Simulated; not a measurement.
Ti₂CO₂, Zr₂CO₂, Hf₂CO₂: one prototype (MXene monolayer), with Ti, Zr, Hf on the same site. Each was relaxed with r2SCAN in a plane-wave code, and the gaps are read on those cells (d direct, i indirect). Simulated, non-magnetic, generated structures, which need not be known phases.

```csv
compound,a (Å),"gap, PBE (eV)","gap, r2SCAN (eV)","gap, HSE06 (eV)"
Ti2CO2,3.019,0.34 i (Γ → M),0.54 i (Γ → M),1.06 i (Γ → M)
Zr2CO2,3.301,0.97 i (Γ → M),1.25 i (Γ → M),1.69 i (Γ → M)
```

Task: Fill in the row for Hf₂CO₂.

Result:

| compound | a (Å) | gap, PBE (eV) | gap, r2SCAN (eV) | gap, HSE06 (eV) |
| --- | --- | --- | --- | --- |
| Hf₂CO₂ | 3.259 | 0.99 i (Γ → M) | 1.27 i (Γ → M) | 1.75 i (Γ → M) |

Around C lie 6 Hf at 2.33 Å; around Hf lie 3 O at 2.10 Å and 3 C at 2.33 Å; around O lie 3 Hf at 2.10 Å.

Spin-orbit coupling is left out, which matters wherever the heavy atoms make up the band edges.

The meshes of the hybrids are coarse, so their gaps aren't converged to the digits shown.

Timing: 15 timed runs behind this (inputs of 5 atoms) took 4.5 s to 1.7 min of wall time each (median 15 s), on 2 to 4 threads of various AMD EPYC, Arm Neoverse and Intel Xeon processors, plus one NVIDIA H100 GPU for 3 of the runs. The hosts were shared, so the times are rough. The program was a development build.
